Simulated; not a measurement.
# NaCu (P1): convergence with smearing width

Aim: find how far smearing width must go before the results for NaCu settle, at PBE. This setting moves, with any that are tied to it; all else stays.

Program: an electronic-structure code. These are calculated values, not measurements. Logs are shortened: lines on timing, memory, paths and dates and some standing lists are left out, and cuts for length are marked.

### Step 1. The cell of the first run

The typed cell holds 2 atoms: a = 3.330 Å, b = 3.330 Å, c = 4.553 Å, α = 90.00°, β = 90.00°, γ = 134.12°.

The cell was built by a generator and needn't be a form met in nature.

The cell isn't the ideal one: atoms moved at random, drawn with an rms of 0.05 Å.

### Step 2. With smearing width 0.3 eV

The input, input.yaml:

```yaml
crystal:
  lattice:
    - [1.29781017, -3.06640507, 0.0]
    - [1.29781017, 3.06640507, 0.0]
    - [0.0, 0.0, 4.55336359]
  atoms:
    - { symbol: Na, position: [0.494443, 0.505707, 0.511852] }
    - { symbol: Cu, position: [0.493208, 0.489586, 0.00012] }
hamiltonian:
  xc: pbe
  pseudopotentials: { kind: nc, accuracy: standard }
kpoints:
  mp_grid: { grid: [8, 8, 4] }
scf:
  occupations: { method: methfessel_paxton, width: 0.3 }
output:
  forces: true
  stress: true
  eigenvalues: true
```

Potentials or basis: PseudoDojo standard (PBE files).

Launch:

```sh
dft run input.yaml --threads 2 --pin off --max-ram 5632MiB --backend cpu --events-out ev --progress --plain --runs-dir out
```

Wall time 15 s (2 threads of Arm Neoverse V2, shared host); peak memory 0.57 GiB.

Results:

```
Free energy            : -6401.6880 eV
Pressure               : 9.4 GPa
Largest force          : 0.643 eV/Å
Band gap on the k mesh : none (metal or under the smearing width)
```

### Step 3. With smearing width 0.2 eV

Changes to input.yaml since step 2:

```diff
@@ -14,3 +14,3 @@
 scf:
-  occupations: { method: methfessel_paxton, width: 0.3 }
+  occupations: { method: methfessel_paxton, width: 0.2 }
 output:
```

Potentials or basis: PseudoDojo standard (PBE files).

Launch:

```sh
dft run input.yaml --threads 2 --pin off --max-ram 5632MiB --backend cpu --events-out ev --progress --plain --runs-dir out
```

Wall time 15 s (2 threads of Arm Neoverse V2, shared host); peak memory 0.57 GiB.

What came out:

```
Free energy            : -6401.6877 eV
Pressure               : 9.5 GPa
Largest force          : 0.643 eV/Å
Band gap on the k mesh : none (metal or under the smearing width)
```

### Step 4. With smearing width 0.15 eV

Changes to input.yaml since step 3:

```diff
@@ -14,3 +14,3 @@
 scf:
-  occupations: { method: methfessel_paxton, width: 0.2 }
+  occupations: { method: methfessel_paxton, width: 0.15 }
 output:
```

Launch:

```sh
dft run input.yaml --threads 2 --pin off --max-ram 5632MiB --backend cpu --events-out ev --progress --plain --runs-dir out
```

Run time: 15 s. Hardware: 2 threads of Arm Neoverse V2, shared host; peak memory 0.57 GiB.

What came out:

```
Free energy            : -6401.6875 eV
Pressure               : 9.5 GPa
Largest force          : 0.643 eV/Å
Band gap on the k mesh : none (metal or under the smearing width)
```

### Step 5. With smearing width 0.1 eV

Changes to input.yaml since step 4:

```diff
@@ -14,3 +14,3 @@
 scf:
-  occupations: { method: methfessel_paxton, width: 0.15 }
+  occupations: { method: methfessel_paxton, width: 0.1 }
 output:
```

Launch:

```sh
dft run input.yaml --threads 2 --pin off --max-ram 5632MiB --backend cpu --events-out ev --progress --plain --runs-dir out
```

It took 15 s on 2 threads of Arm Neoverse V2, shared host; peak memory 0.57 GiB.

What came out:

```
Free energy            : -6401.6874 eV
Pressure               : 9.5 GPa
Largest force          : 0.643 eV/Å
Band gap on the k mesh : none (metal or under the smearing width)
```

### Step 6. With smearing width 0.05 eV

Changes to input.yaml since step 5:

```diff
@@ -14,3 +14,3 @@
 scf:
-  occupations: { method: methfessel_paxton, width: 0.1 }
+  occupations: { method: methfessel_paxton, width: 0.05 }
 output:
```

Potentials or basis: PseudoDojo standard (PBE files).

Launch:

```sh
dft run input.yaml --threads 2 --pin off --max-ram 5632MiB --backend cpu --events-out ev --progress --plain --runs-dir out
```

Wall time 15 s (2 threads of Arm Neoverse V2, shared host); peak memory 0.57 GiB.

It converged, with:

* Free energy: -6401.6870 eV
* Pressure: 9.5 GPa
* Largest force: 0.643 eV/Å
* Band gap on the k mesh: none (metal or under the smearing width)

### Step 7. With smearing width 0.025 eV

Changes to input.yaml since step 6:

```diff
@@ -14,3 +14,3 @@
 scf:
-  occupations: { method: methfessel_paxton, width: 0.05 }
+  occupations: { method: methfessel_paxton, width: 0.025 }
 output:
```

Launch:

```sh
dft run input.yaml --threads 2 --pin off --max-ram 5632MiB --backend cpu --events-out ev --progress --plain --runs-dir out
```

It took 14 s on 2 threads of Arm Neoverse V2, shared host; peak memory 0.57 GiB.

Results (log left out):

```
Free energy            : -6401.6869 eV
Pressure               : 9.5 GPa
Largest force          : 0.643 eV/Å
Band gap on the k mesh : none (metal or under the smearing width)
```

### Step 8. With smearing width 0.01 eV

Changes to input.yaml since step 7:

```diff
@@ -14,3 +14,3 @@
 scf:
-  occupations: { method: methfessel_paxton, width: 0.025 }
+  occupations: { method: methfessel_paxton, width: 0.01 }
 output:
```

Launch:

```sh
dft run input.yaml --threads 2 --pin off --max-ram 5632MiB --backend cpu --events-out ev --progress --plain --runs-dir out
```

Wall time 14 s (2 threads of Arm Neoverse V2, shared host); peak memory 0.57 GiB.

It converged, with:

```
Free energy            : -6401.6868 eV
Pressure               : 9.5 GPa
Largest force          : 0.643 eV/Å
Band gap on the k mesh : none (metal or under the smearing width)
```

### Step 9. With smearing width 0.005 eV

Changes to input.yaml since step 8:

```diff
@@ -14,3 +14,3 @@
 scf:
-  occupations: { method: methfessel_paxton, width: 0.01 }
+  occupations: { method: methfessel_paxton, width: 0.005 }
 output:
```

Potentials or basis: PseudoDojo standard (PBE files).

Launch:

```sh
dft run input.yaml --threads 2 --pin off --max-ram 5632MiB --backend cpu --events-out ev --progress --plain --runs-dir out
```

The log of the run:

```text
Warning: RAYON_NUM_THREADS=2 ignored (pool sized by the plan → 2); use --threads N
Engine: dft, aarch64-unknown-linux-gnu
Pseudopotentials: kind: nc
Pseudopotential: Na, nc, valence charge 9, recommended cutoff 1197.300995 eV (normal), Na.nc.paw (PseudoDojo's, or run here from an input of PseudoDojo's; its table is named by hamiltonian.pseudopotentials.accuracy)
Pseudopotential: Cu, nc, valence charge 19, recommended cutoff 1251.723767 eV (normal), Cu.nc.paw (PseudoDojo's, or run here from an input of PseudoDojo's; its table is named by hamiltonian.pseudopotentials.accuracy)
Functional definition: PBE
  parameter kappa = 0.804
  parameter beta = 0.06672455060314922
  exchange = pbe_x(kappa = kappa, mu = beta*pi^2/3)
  correlation = pbe_c(beta = beta)
Crystal: 2 atoms, lattice volume = 36.241 Å³
Basis set: ecut = 1251.723767 eV, 3677 PW (Γ), exchange–correlation on 80×80×108 points (8 copies of the dense FFT grid, shifted against one another)
Bands: 18, of which v1, the nominal top of the filled ones, is band 14 counted from 1 (13 counted from 0)
Symmetry: 1 space group operations
Space group: P1 (ITA 1), of the structure as read, at distance tolerance 3.3e-5 Å
k-points: 132 of 256 (time reversal used)
Non-local potential: Na, projectors of the file, l = 0: 2, l = 1: 2
Non-local potential: Cu, projectors of the file, l = 0: 2, l = 1: 2, l = 2: 2
Initial density: superposition of atomic densities (chi_scale 0.1, normalization cell, long waves kept (reshape's long-wave potential 0.00 eV rms))
Initial wavefunctions: pseudopotential atomic-orbital guess
Functional: x = pbe(κ = 0.804, μ = 0.2195149727645171), c = pbe(β = 0.06672455060314922)
SCF iter   1: F=—  HF=-6405.079595 eV  |F-HF|=—  |Δ(HF+E_count)|=         —  Δρ=2.98e-1  dr2=3.02e1  ethr=3.10e-3  ⟨swp⟩=5.0  Hψ=11223  notcnv=0
preconditioner: auto → none  [metal: Δε(μ)=0.001 eV  Ē_g=5.902 eV  σ=0.005 eV  W_gap=0.09  n_scr=8 (ndim 8)  ℏωp=21.4 eV  f_vac=0.000  D(μ)=11.30/eV (n_scr^D=250)  sad-step TF]
SCF iter   2: F=—  HF=-6403.305597 eV  |F-HF|=—  |Δ(HF+E_count)|=    1.77e0  S|Δr|=    0.00e0  Δρ=1.84e-1  dr2=5.83e0  ethr=3.10e-3  ⟨swp⟩=3.2  Hψ=6489  notcnv=0  defer=35
SCF iter   3: F=—  HF=-6401.879386 eV  |F-HF|=—  |Δ(HF+E_count)|=    1.43e0  S|Δr|=    0.00e0  Δρ=6.21e-2  dr2=8.42e-1  ethr=3.10e-3  ⟨swp⟩=2.8  Hψ=5813  notcnv=0  defer=27
SCF iter   4: F=—  HF=-6401.698211 eV  |F-HF|=—  |Δ(HF+E_count)|=   1.81e-1  S|Δr|=    0.00e0  Δρ=1.46e-2  dr2=5.36e-2  ethr=3.01e-3  ⟨swp⟩=2.5  Hψ=4210  notcnv=0  defer=27
SCF iter   5: F=—  HF=-6401.689048 eV  |F-HF|=—  |Δ(HF+E_count)|=   9.16e-3  S|Δr|=    0.00e0  Δρ=5.64e-3  dr2=1.04e-2  ethr=1.92e-4  ⟨swp⟩=3.1  Hψ=4168  notcnv=0  defer=27
SCF iter   6: F=—  HF=-6401.687288 eV  |F-HF|=—  |Δ(HF+E_count)|=   1.76e-3  S|Δr|=    0.00e0  Δρ=2.82e-3  dr2=2.75e-3  ethr=3.71e-5  ⟨swp⟩=1.6  Hψ=3102  notcnv=0  defer=27
SCF iter   7: F=—  HF=-6401.686787 eV  |F-HF|=—  |Δ(HF+E_count)|=   5.01e-4  S|Δr|=    0.00e0  Δρ=1.19e-3  dr2=5.16e-4  ethr=9.82e-6  ⟨swp⟩=2.1  Hψ=2878  notcnv=0  defer=27
SCF iter   8: F=—  HF=-6401.686681 eV  |F-HF|=—  |Δ(HF+E_count)|=   1.06e-4  S|Δr|=    0.00e0  Δρ=2.47e-4  dr2=2.47e-5  ethr=1.84e-6  ⟨swp⟩=2.2  Hψ=3343  notcnv=0  defer=27
SCF iter   9: F=—  HF=-6401.686828 eV  |F-HF|=—  |Δ(HF+E_count)|=   1.47e-4  S|Δr|=    0.00e0  Δρ=1.33e-5  dr2=2.79e-8  ethr=3.57e-10  ⟨swp⟩=6.8  Hψ=13022  notcnv=0
SCF iter  10: F=-6401.686828 eV  HF=-6401.686828 eV  |F-HF|=8.52e-10  |Δ(HF+E_count)|=   6.49e-9  S|Δr|=    0.00e0  Δρ=2.56e-6  dr2=1.06e-9  ethr=9.98e-11  ⟨swp⟩=2.8  Hψ=8348  notcnv=0
SCF 1 converged in 10 iterations: F = -6401.686828 eV  dr2 = 1.06e-9
SCF converged after 10 iterations
Stability not checked: this state was not tested for a lower state beside it, because cold or Methfessel-Paxton smearing, or corrected tetrahedra, fill the levels in a way that the test cannot read (fill_not_monotonic; see scf.lower_state_search)
Free energy (F): -6401.686828 eV
Harris-Foulkes:  -6401.686828 eV  (|F-HF|=8.52e-10)
Internal energy: -6401.686812 eV  (E = F + TS)
E sigma→0 (E₀):  -6401.686824 eV
Entropy (-TS):   -0.000016 eV (-0.008 meV/atom)
Fermi energy:    7.965364 eV
--- Per-component energies (eV) ---
  E_band       = -706.667090
  E_kinetic    = 3133.001379
  E_local      = -6845.089785  (includes V_loc(G=0)·N_el)
  E_nonlocal   = -1314.233452
  E_hartree    = 2609.754413
  E_xc         = -822.491490
  E_vxc        = -899.856952  (∫ρ·V_xc dr)
  E_ewald      = -3162.627879
  E_smearing   = -0.000016  (= −TS)
  E_closure    = 0.000000  (closes the sum)
  Σ components = -6401.686828   (vs F -6401.686828, Δ=0.00e0)
--- Forces (eV/Å), atoms counted from 1 ---
  atom   1  Na     0.03451576     0.09330848    -0.63523322
  atom   2  Cu    -0.03451291    -0.09324787     0.63496475
  max |Σ_I F_I| component: 2.68e-4 eV/Å
--- Stress (GPa, compression-positive) ---
        0.312506       0.010137      -0.058117
        0.010137      -5.268095      -0.161406
       -0.058117      -0.161406      33.347529
  P = ⅓ Tr σ = 9.4640 GPa (94.640 kbar)
--- Band table (eV; the first three rows and the last of 132) ---
  k-point 0: bands = ["-104.3251", "-61.8497", "-61.7108", "-61.6432", "-45.1276", "-17.1499", "-16.9958", "-16.8681", "1.9104", "4.7717", "5.2146", "5.5886", "5.8931", "6.0778", "9.0198", "10.7788", "17.3042", "19.3618"]
  k-point 1: bands = ["-104.3251", "-61.8498", "-61.7108", "-61.6432", "-45.1270", "-17.1606", "-16.9960", "-16.8683", "2.3008", "4.8060", "5.2272", "5.5943", "5.8981", "6.0782", "6.8419", "13.6503", "17.5186", "19.6431"]
  k-point 2: bands = ["-104.3251", "-61.8498", "-61.7108", "-61.6432", "-45.1264", "-17.1713", "-16.9963", "-16.8685", "2.8893", "5.0610", "5.1138", "5.3324", "5.6000", "5.9032", "6.0787", "16.4898", "17.7932", "20.0264"]
  k-point 131: bands = ["-104.3250", "-61.8496", "-61.7111", "-61.6459", "-45.1201", "-17.1559", "-17.0971", "-16.8764", "4.3135", "4.9547", "5.4024", "5.8820", "6.2275", "7.6351", "7.6392", "9.1263", "10.0066", "20.2433"]
```

Wall time 14 s (2 threads of Arm Neoverse V2, shared host); peak memory 0.57 GiB.

What came out:

```
Free energy            : -6401.6868 eV
Pressure               : 9.5 GPa
Largest force          : 0.643 eV/Å
Band gap on the k mesh : none (metal or under the smearing width)
```

### Step 10. Result

| smearing width | energy less the tightest run, at zero smearing (meV/atom) | SCF cycles | CPU time (s) | peak memory (GiB) |
| --- | --- | --- | --- | --- |
| 0.3 eV | -0.58 | 10 | 30 | 0.57 |
| 0.2 eV | -0.33 | 10 | 30 | 0.57 |
| 0.15 eV | -0.32 | 10 | 30 | 0.57 |
| 0.1 eV | -0.21 | 10 | 30 | 0.57 |
| 0.05 eV | -0.05 | 10 | 29 | 0.57 |
| 0.025 eV | -0.01 | 10 | 28 | 0.57 |
| 0.01 eV | -0.01 | 10 | 28 | 0.57 |
| 0.005 eV | 0.00 | 10 | 29 | 0.57 |

Against the tightest run, the energy stays within 1 meV/atom from 0.3 eV on. Narrower smearing needs a denser k mesh, so at a fixed mesh the narrowest width isn't the most accurate. The tightest run that finished is the yardstick and may itself not be fully converged.
